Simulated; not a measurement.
Method: DFT PBE, scalar-relativistic, plane waves, PAW. All cells share a 420 eV cutoff and Γ-centred k meshes spaced at most about 0.3 Å⁻¹ (about 0.25 or finer for metals, 2π included). No spin polarisation.

Temperature and zero-point effects are left out.

Two forms of Zn3Se were relaxed alike.

A.

```xyz
4
Lattice="4.1446 0.0000 0.0000 0.0000 4.1446 0.0000 0.0000 0.0000 4.1446" Properties=species:S:1:pos:R:3 pbc="T T T"
Zn    0.0000    2.0723    2.0723
Zn    2.0723    0.0000    2.0723
Zn    2.0723    2.0723    0.0000
Se    0.0000    0.0000    0.0000
```

B.

```xyz
8
Lattice="4.9398 0.0000 0.0000 -2.4699 4.2780 0.0000 0.0000 0.0000 7.7083" Properties=species:S:1:pos:R:3 pbc="T T T"
Zn    0.0000    0.0000    1.9271
Zn    0.0000    0.0000    5.7812
Zn    0.0000    2.8520    4.5316
Zn    2.4699    1.4260    0.6774
Zn    0.0000    2.8520    7.0309
Zn    2.4699    1.4260    3.1767
Se    0.0000    2.8520    1.9271
Se    2.4699    1.4260    5.7812
```

Problem. Which would you expect to be lower, and how large is the difference?

Solution. A is lower, by 142 meV/atom. A has Zn and Se ordered on fcc sites, space group Pm-3m (No. 221), 17.8 Å³/atom and no gap on its mesh; B has the Na3As type, space group P6_3/mmc (No. 194), 20.4 Å³/atom and no gap. Counting Zn atoms around Se (those within 1.25 times the shortest such distance or 1.15 times the sum of covalent radii; a plus sign parts nearer from farther groups; the shortest distance is added where it is long for a bond), A has Se 12 from 2.9 Å and B has Se 2+3+6. The denser one is the lower, and pressure would at first widen the difference. Even the lower one lies +0.14 eV/atom against the reference forms of the elements (uncorrected), so neither is stable at this level. In A, Zn is surrounded by 4 Se at 2.93 Å and 8 Zn at 2.93 Å; around Se lie 12 Zn at 2.93 Å. In B, Zn on a site of symmetry -6m2 has 3 Se at 2.85 Å and 6 Zn at 3.11 Å; around Zn on a site of symmetry 3m lie 1 Zn at 2.50 Å, 1 Se at 2.60 Å, 6 Zn at 3.11–3.16 Å and 3 Se at 3.11 Å; around Se lie 2 Zn at 2.60 Å, 3 Zn at 2.85 Å and 6 Zn at 3.11 Å. Both come from invented guesses. The lowest form computed isn't among them: it has space group Im-3m (No. 229), 19.9 Å³/atom and lies 10 meV/atom below the best shown.

Cells relaxed within their symmetry can be saddle points. Some structure types and database cells were kept out of the candidates from the start, so a known form may be missing.
